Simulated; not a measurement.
CdSiN2 as one 4-atom ordering (P3m1) on the wurtzite lattice, relaxed with r2SCAN: the symmetry is P3m1 (No. 156, trigonal); a = 3.117 Å, c = 5.745 Å in the conventional setting, 12.09 Å³ an atom. Cd is surrounded by 4 N at 2.15–2.29 Å; Si is surrounded by 4 N at 1.62–1.91 Å; N is surrounded by 3 Si at 1.91 Å and 1 Cd at 2.29 Å; N is surrounded by 1 Si at 1.62 Å and 3 Cd at 2.15 Å. It was then strained (isotropic on every length), atoms relaxed again within the symmetry left. Unstrained, HSE06 gives 0.640 eV (Γ, 6×6×4 mesh), and the band edges keep their places in every row. Stress is positive in compression. The calculation is spin-unpolarised, and the structure need not be a phase that has been made.

Axes as in this cell:
```
Cd Si N
1.0
     3.11732    0.00000    0.00000
    -1.55866    2.69968    0.00000
     0.00000    0.00000    5.74459
Cd Si N
1 1 2
Direct
  0.33333 0.66667 0.01073
  0.66667 0.33333 0.52360
  0.33333 0.66667 0.40993
  0.66667 0.33333 0.80574
```

```csv
strain (%),ln(V/V₀),"ΔE_g, HSE06 (eV)","Δpressure, r2SCAN (GPa)"
-2.47,-0.0750,+0.333,+14.15
+1.5,+0.0447,-0.179,-6.25
+2.5,+0.0741,-0.283,-9.57
+3.0,+0.0887,-0.331,-11.00
```

Question: Fit ΔE_g = a x + b x² to these rows by least squares, with x = ln(V/V₀).

Answer: The normal equations take Σx² = 2.098e-02, Σx³ = 7.722e-04, Σx⁴ = 1.277e-04, ΣxΔE = -8.331e-02 and Σx²ΔE = -2.643e-03, and give a = -4.13 eV, b = +4.3 eV; the largest residual is 0.003 eV. a is the volume deformation potential of this gap.

Question: Fit the change of pressure in the same way.

Answer: Δpressure = -158.8 x + (396) x² GPa. So B₀ = 158.8 GPa and B′ ≈ 2 × 396/158.8 = 5.0; two terms over so wide a range bias B₀ by a few per cent and B′ by more; the gap's pressure coefficient at zero is −a/B₀ = +26 meV/GPa, with HSE06's a and r2SCAN's B₀. With the axis ratios held, these aren't quite the hydrostatic values.

Question: Predict the withheld row at +1.0 % (x = +0.0299).

Answer: ΔE_g ≈ -4.13 × (+0.0299) + (4.3) × (+0.0299)² = -0.120 eV, and Δpressure ≈ -4.39 GPa. The runs give -0.122 eV and -4.35 GPa, off by -0.002 eV and +0.04 GPa.

The runs are scalar-relativistic, without spin-orbit coupling.

The meshes of the hybrids are coarse, so their gaps aren't converged to the digits shown.

Wall time of the runs with 4 atoms in the input: r2SCAN single point (6 runs), 3.5 to 18 s each; HSE06 single point (6 runs), 27 s to 3.8 min each. They ran on 2 to 4 threads of Intel Xeon at 2.5 GHz (Skylake/Cascade Lake), where recorded. Launch command of the longest: `dft run input.yaml --threads 4 --pin off --max-ram 4608MiB --backend cpu --events-out ev --progress --plain --runs-dir out`. Each time covers all that its run computed. Some hosts were shared with other jobs. The program was a development build.
